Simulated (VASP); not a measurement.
Here is a VASP 6.6.1 calculation.

The input INCAR:

```
ALGO = Normal
EDIFF = 1E-6
ENCUT = 520
ISIF = 2
ISMEAR = 0
LASPH = T
LCHARG = F
LREAL = F
LWAVE = F
NBANDS = 17
NELM = 100
PREC = Accurate
SIGMA = 0.05
```

The input KPOINTS:

```
k-points
0
Gamma
  10 10 10
```

The input POSCAR:

```
ThSi2
1.0
    0.0000000000      3.4027132751      3.4027132751
    3.4027132751      0.0000000000      3.4027132751
    3.4027132751      3.4027132751      0.0000000000
Th Si
1 2
Direct
    0.0000000000      0.0000000000      0.0000000000
    0.2500000000      0.2500000000      0.2500000000
    0.7500000000      0.7500000000      0.7500000000
```

Potentials or basis: VASP PAW LDA potentials, release 64 (Th, Si).

The run is started by

```sh
$ cat potpaw_LDA.64/Th/POTCAR potpaw_LDA.64/Si/POTCAR > POTCAR
$ mpirun -np 1 vasp_std > vasp.out
```

Question: Estimate the band gap on the k mesh.

Answer: None (metal or under the smearing width).

Question: What does it give for the pressure?

Answer: -3.4 GPa.

Caveat: spin-orbit coupling is left out, which moves the levels of the heavy elements.

The LDA single point behind this (3 atoms in its input) took 71 s of wall time on one MPI rank of Intel Xeon Platinum 8259CL (Skylake/Cascade Lake). The host was shared with other jobs.
